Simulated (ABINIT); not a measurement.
# PtRh (Fm-3m) in ABINIT: equation of state

Aim: energy against volume of PtRh in PBE, for its equilibrium volume and stiffness.

Everything below comes from runs of ABINIT 10.8.3 (patched build). Logs are shortened: lines on timing, memory, paths and dates and some standing lists are left out, and cuts for length are marked. The log counts tension as positive stress, the text compression.

**1. Starting point**

Symmetry: Fm-3m, No. 225, cubic system. The conventional cell has a = 5.167 Å, b = 5.167 Å, c = 5.167 Å, α = 90.00°, β = 90.00°, γ = 90.00°. Around Rh (site symmetry m-3m) lie 6 Pt at 2.58 Å. Around Pt (site symmetry m-3m) lie 6 Rh at 2.58 Å.

The cell was built by a generator and needn't be a form met in nature.

**2. Equation of state, PBE**

run.abi

```
# Datasets: one volume each
ndtset 7
getwfk -1
scalecart1 3*0.9795861087
scalecart2 3*0.9864848297
scalecart3 3*0.9932883884
scalecart4 3*1.0000000000
scalecart5 3*1.0066227096
scalecart6 3*1.0131594038
scalecart7 3*1.0196128224

# Pseudopotentials
pp_dirpath "./"
pseudos "Rh.GGA_PBE-JTH.xml, Pt.GGA_PBE-JTH.xml"

# Structure
acell 6.9038882378 6.9038882378 6.9038882378
rprim
     0.0000000000     0.7071067812     0.7071067812
     0.7071067812     0.0000000000     0.7071067812
     0.7071067812     0.7071067812     0.0000000000
ntypat 2
znucl 45 78
natom 2
typat 1 2
xred
     0.5000000000     0.5000000000     0.5000000000
     0.0000000000     0.0000000000     0.0000000000

# Plane-wave basis
ecut 16.0
pawecutdg 32.0
pawxcdev 0

# k points
kptopt 1
ngkpt 9 9 9
nshiftk 1
shiftk 0.0 0.0 0.0

# Exchange and correlation
ixc 11

# Bands and occupations
nband 18
occopt 3
tsmear 0.00183747

# SCF cycle
nstep 100
tolvrs 1.0e-9

# Output
iomode 3
prtwf 1
prtden 0
prteig 0
prtebands 0
```

Potentials or basis: JTH PAW PBE v2.0.

Command:

```sh
abinit run.abi > log 2>&1
```

run.abo:

```text
.Version 10.8.3 of ABINIT
 DATASET    1 : space group Fm -3 m (#225); Bravais cF (face-center cubic)
================================================================================
 Values of the parameters that define the memory need for DATASET  1.
     intxc =       0    ionmov =       0      iscf =      17    lmnmax =      18
     lnmax =       6     mgfft =      27  mpssoang =       3    mqgrid =    3001
     natom =       2  nloc_mem =       2    nspden =       1   nspinor =       1
    nsppol =       1      nsym =      48    n1xccc =       1    ntypat =       2
    occopt =       3   xclevel =       2
       mpw =         680          nfft =       19683          nkpt =          35
 PAW method is used; the additional fine FFT grid is defined by:
   mgfftf=        36    nfftf =     46656
================================================================================
================================================================================
[... 71 lines left out ...]
 DATASET    7 : space group Fm -3 m (#225); Bravais cF (face-center cubic)
================================================================================
 Values of the parameters that define the memory need for DATASET  7.
     intxc =       0    ionmov =       0      iscf =      17    lmnmax =      18
     lnmax =       6     mgfft =      27  mpssoang =       3    mqgrid =    3001
     natom =       2  nloc_mem =       2    nspden =       1   nspinor =       1
    nsppol =       1      nsym =      48    n1xccc =       1    ntypat =       2
    occopt =       3   xclevel =       2
       mpw =         766          nfft =       19683          nkpt =          35
 PAW method is used; the additional fine FFT grid is defined by:
   mgfftf=        36    nfftf =     46656
================================================================================
================================================================================

--------------------------------------------------------------------------------
------------- Echo of variables that govern the present computation ------------
--------------------------------------------------------------------------------
 -outvars: echo values of preprocessed input variables --------
            acell      6.9038882378E+00  6.9038882378E+00  6.9038882378E+00 Bohr
              amu      1.02905500E+02  1.95080000E+02
             ecut      1.60000000E+01 Hartree
           getwfk          -1
              ixc          11
           jdtset        1    2    3    4    5    6    7
         kptrlatt        9    0    0      0    9    0      0    0    9
          kptrlen1     6.08665771E+01
          kptrlen2     6.12952291E+01
          kptrlen3     6.17179682E+01
          kptrlen4     6.21349941E+01
          kptrlen5     6.25464962E+01
          kptrlen6     6.29526536E+01
          kptrlen7     6.33536367E+01
            natom           2
            nband          18
           ndtset           7
            ngfft          27      27      27
          ngfftdg          36      36      36
             nkpt          35
            nstep         100
             nsym          48
           ntypat           2
           occopt           3
        pawecutdg      3.20000000E+01 Hartree
         pawxcdev           0
           prtden           0
        prtebands           0
           prteig           0
            rprim1     0.0000000000E+00  6.9267198023E-01  6.9267198023E-01
                       6.9267198023E-01  0.0000000000E+00  6.9267198023E-01
                       6.9267198023E-01  6.9267198023E-01  0.0000000000E+00
            rprim2     0.0000000000E+00  6.9755011263E-01  6.9755011263E-01
                       6.9755011263E-01  0.0000000000E+00  6.9755011263E-01
                       6.9755011263E-01  6.9755011263E-01  0.0000000000E+00
            rprim3     0.0000000000E+00  7.0236095512E-01  7.0236095512E-01
                       7.0236095512E-01  0.0000000000E+00  7.0236095512E-01
                       7.0236095512E-01  7.0236095512E-01  0.0000000000E+00
            rprim4     0.0000000000E+00  7.0710678120E-01  7.0710678120E-01
                       7.0710678120E-01  0.0000000000E+00  7.0710678120E-01
                       7.0710678120E-01  7.0710678120E-01  0.0000000000E+00
            rprim5     0.0000000000E+00  7.1178974407E-01  7.1178974407E-01
                       7.1178974407E-01  0.0000000000E+00  7.1178974407E-01
                       7.1178974407E-01  7.1178974407E-01  0.0000000000E+00
            rprim6     0.0000000000E+00  7.1641188486E-01  7.1641188486E-01
                       7.1641188486E-01  0.0000000000E+00  7.1641188486E-01
                       7.1641188486E-01  7.1641188486E-01  0.0000000000E+00
            rprim7     0.0000000000E+00  7.2097514092E-01  7.2097514092E-01
                       7.2097514092E-01  0.0000000000E+00  7.2097514092E-01
                       7.2097514092E-01  7.2097514092E-01  0.0000000000E+00
          spgroup         225
           tolvrs      1.00000000E-09
           tsmear      1.83747000E-03 Hartree
            typat      1  2
           useylm           1
           xangst1     2.5305941805E+00  2.5305941805E+00  2.5305941805E+00
                       0.0000000000E+00  0.0000000000E+00  0.0000000000E+00
           xangst2     2.5484158534E+00  2.5484158534E+00  2.5484158534E+00
                       0.0000000000E+00  0.0000000000E+00  0.0000000000E+00
           xangst3     2.5659916907E+00  2.5659916907E+00  2.5659916907E+00
                       0.0000000000E+00  0.0000000000E+00  0.0000000000E+00
           xangst4     2.5833299983E+00  2.5833299983E+00  2.5833299983E+00
                       0.0000000000E+00  0.0000000000E+00  0.0000000000E+00
           xangst5     2.6004386427E+00  2.6004386427E+00  2.6004386427E+00
                       0.0000000000E+00  0.0000000000E+00  0.0000000000E+00
           xangst6     2.6173250809E+00  2.6173250809E+00  2.6173250809E+00
                       0.0000000000E+00  0.0000000000E+00  0.0000000000E+00
           xangst7     2.6339963907E+00  2.6339963907E+00  2.6339963907E+00
                       0.0000000000E+00  0.0000000000E+00  0.0000000000E+00
            xcart1     4.7821299370E+00  4.7821299370E+00  4.7821299370E+00
                       0.0000000000E+00  0.0000000000E+00  0.0000000000E+00
            xcart2     4.8158080179E+00  4.8158080179E+00  4.8158080179E+00
                       0.0000000000E+00  0.0000000000E+00  0.0000000000E+00
            xcart3     4.8490215368E+00  4.8490215368E+00  4.8490215368E+00
                       0.0000000000E+00  0.0000000000E+00  0.0000000000E+00
            xcart4     4.8817861896E+00  4.8817861896E+00  4.8817861896E+00
                       0.0000000000E+00  0.0000000000E+00  0.0000000000E+00
            xcart5     4.9141168419E+00  4.9141168419E+00  4.9141168419E+00
                       0.0000000000E+00  0.0000000000E+00  0.0000000000E+00
            xcart6     4.9460275853E+00  4.9460275853E+00  4.9460275853E+00
                       0.0000000000E+00  0.0000000000E+00  0.0000000000E+00
            xcart7     4.9775317951E+00  4.9775317951E+00  4.9775317951E+00
                       0.0000000000E+00  0.0000000000E+00  0.0000000000E+00
             xred      5.0000000000E-01  5.0000000000E-01  5.0000000000E-01
                       0.0000000000E+00  0.0000000000E+00  0.0000000000E+00
            znucl       45.00000   78.00000

================================================================================

 chkinp: Checking input parameters for consistency, jdtset=   1.

 chkinp: Checking input parameters for consistency, jdtset=   2.

 chkinp: Checking input parameters for consistency, jdtset=   3.

 chkinp: Checking input parameters for consistency, jdtset=   4.
[... 31 lines left out ...]
 getcut: wavevector=  0.0000  0.0000  0.0000  ngfft=  27  27  27
         ecut(hartree)=     16.000   => boxcut(ratio)=   2.13822

 Fine grid specifications (used for densities):

 getcut: wavevector=  0.0000  0.0000  0.0000  ngfft=  36  36  36
         ecut(hartree)=     32.000   => boxcut(ratio)=   2.09038

--- Pseudopotential description ------------------------------------------------
- pspini: atom type   1  psp file is ./Rh.GGA_PBE-JTH.xml
 Pseudopotential format is: paw10
 basis_size (lnmax)=  6 (lmn_size= 18), orbitals=   0   0   1   1   2   2
 Spheres core radius: rc_sph= 2.21251062
 Shapefunction is SIN type: shapef(r)=[sin(pi*r/rshp)/(pi*r/rshp)]**2
 Radius for shape functions =  2.00372819
 Compensation charge density is not taken into account in XC energy/potential

- pspini: atom type   2  psp file is ./Pt.GGA_PBE-JTH.xml
 Pseudopotential format is: paw10
 basis_size (lnmax)=  6 (lmn_size= 18), orbitals=   0   0   1   1   2   2
 Spheres core radius: rc_sph= 2.51621648
 Shapefunction is SIN type: shapef(r)=[sin(pi*r/rshp)/(pi*r/rshp)]**2
 Radius for shape functions =  2.25451594
 Compensation charge density is not taken into account in XC energy/potential

   1.45560915E+03                                ecore*ucvol(ha*bohr**3)
--------------------------------------------------------------------------------

================================================================================

--- !BeginCycle
iteration_state: {dtset: 1, }
solver: {iscf: 17, nstep: 100, nline: 4, wfoptalg: 10, }
tolerances: {tolvrs: 1.00E-09, }
...

     iter   Etot(hartree)      deltaE(h)  residm     nres2
 ETOT  1  -136.84004169901    -1.368E+02 3.754E+00 1.420E+01
 ETOT  2  -138.41162695670    -1.572E+00 1.026E-01 4.689E+00
 ETOT  3  -138.39353461313     1.809E-02 1.711E-02 1.823E+00
 ETOT  4  -138.39316918128     3.654E-04 1.065E-02 3.763E-01
 ETOT  5  -138.39157226124     1.597E-03 3.360E-03 1.259E-01
 ETOT  6  -138.39162264382    -5.038E-05 2.132E-03 1.215E-02
 ETOT  7  -138.39173864393    -1.160E-04 6.696E-04 1.286E-03
 ETOT  8  -138.39174302135    -4.377E-06 5.095E-04 6.761E-04
 ETOT  9  -138.39174579979    -2.778E-06 2.637E-04 5.471E-05
 ETOT 10  -138.39174665199    -8.522E-07 2.434E-04 1.544E-05
 ETOT 11  -138.39174674575    -9.376E-08 1.300E-04 4.874E-06
[... 1280 lines left out ...]
 Cartesian components of stress tensor (hartree/bohr^3)
  sigma(1 1)=  3.04371219E-04  sigma(3 2)=  0.00000000E+00
  sigma(2 2)=  3.04371219E-04  sigma(3 1)=  0.00000000E+00
  sigma(3 3)=  3.04371219E-04  sigma(2 1)=  0.00000000E+00

-Cartesian components of stress tensor (GPa)         [Pressure= -8.9549E+00 GPa]
- sigma(1 1)=  8.95491042E+00  sigma(3 2)=  0.00000000E+00
- sigma(2 2)=  8.95491042E+00  sigma(3 1)=  0.00000000E+00
- sigma(3 3)=  8.95491042E+00  sigma(2 1)=  0.00000000E+00

== END DATASET(S) ==============================================================
================================================================================

 -outvars: echo values of variables after computation  --------
            acell      6.9038882378E+00  6.9038882378E+00  6.9038882378E+00 Bohr
           etotal1    -1.3839174676E+02
           etotal2    -1.3839357931E+02
           etotal3    -1.3839465790E+02
           etotal4    -1.3839506240E+02
           etotal5    -1.3839487455E+02
           etotal6    -1.3839416204E+02
           etotal7    -1.3839298333E+02
            fcart1    -0.0000000000E+00 -0.0000000000E+00 -0.0000000000E+00
                      -0.0000000000E+00 -0.0000000000E+00 -0.0000000000E+00
            fcart2    -0.0000000000E+00 -0.0000000000E+00 -0.0000000000E+00
                      -0.0000000000E+00 -0.0000000000E+00 -0.0000000000E+00
            fcart3    -0.0000000000E+00 -0.0000000000E+00 -0.0000000000E+00
                      -0.0000000000E+00 -0.0000000000E+00 -0.0000000000E+00
            fcart4    -0.0000000000E+00 -0.0000000000E+00 -0.0000000000E+00
                      -0.0000000000E+00 -0.0000000000E+00 -0.0000000000E+00
            fcart5    -0.0000000000E+00 -0.0000000000E+00 -0.0000000000E+00
                      -0.0000000000E+00 -0.0000000000E+00 -0.0000000000E+00
            fcart6    -0.0000000000E+00 -0.0000000000E+00 -0.0000000000E+00
                      -0.0000000000E+00 -0.0000000000E+00 -0.0000000000E+00
            fcart7    -0.0000000000E+00 -0.0000000000E+00 -0.0000000000E+00
                      -0.0000000000E+00 -0.0000000000E+00 -0.0000000000E+00
            rprim1     0.0000000000E+00  6.9267198023E-01  6.9267198023E-01
[... 30 lines left out ...]
           strten6     2.1091754316E-04  2.1091754316E-04  2.1091754316E-04
                       0.0000000000E+00  0.0000000000E+00  0.0000000000E+00
           strten7     3.0437121863E-04  3.0437121863E-04  3.0437121863E-04
                       0.0000000000E+00  0.0000000000E+00  0.0000000000E+00
           xangst1     2.5305941805E+00  2.5305941805E+00  2.5305941805E+00
                       0.0000000000E+00  0.0000000000E+00  0.0000000000E+00
           xangst2     2.5484158534E+00  2.5484158534E+00  2.5484158534E+00
                       0.0000000000E+00  0.0000000000E+00  0.0000000000E+00
           xangst3     2.5659916907E+00  2.5659916907E+00  2.5659916907E+00
                       0.0000000000E+00  0.0000000000E+00  0.0000000000E+00
           xangst4     2.5833299983E+00  2.5833299983E+00  2.5833299983E+00
                       0.0000000000E+00  0.0000000000E+00  0.0000000000E+00
           xangst5     2.6004386427E+00  2.6004386427E+00  2.6004386427E+00
                       0.0000000000E+00  0.0000000000E+00  0.0000000000E+00
           xangst6     2.6173250809E+00  2.6173250809E+00  2.6173250809E+00
                       0.0000000000E+00  0.0000000000E+00  0.0000000000E+00
           xangst7     2.6339963907E+00  2.6339963907E+00  2.6339963907E+00
                       0.0000000000E+00  0.0000000000E+00  0.0000000000E+00
             xred      5.0000000000E-01  5.0000000000E-01  5.0000000000E-01
                       0.0000000000E+00  0.0000000000E+00  0.0000000000E+00
 Calculation completed.
```

Run time: 3.1 min. Hardware: 1 thread of Arm Neoverse V1, shared host; peak memory 0.14 GiB.

What came out:

* Equilibrium volume: 17.30 Å³/atom
* Bulk modulus: 184 GPa
* Pressure derivative of the bulk modulus: 5.1

Energy against volume, from the lowest point:
```tsv
volume (Å³/atom)	energy (meV/atom)
16.206	45.11
16.550	20.18
16.895	5.50
17.240	0.00
17.585	2.56
17.930	12.25
18.275	28.29
```

Caveat: pressures at fixed basis lie under the slope of the energies. The run has no spin-orbit coupling, so splittings on Pt are missing.
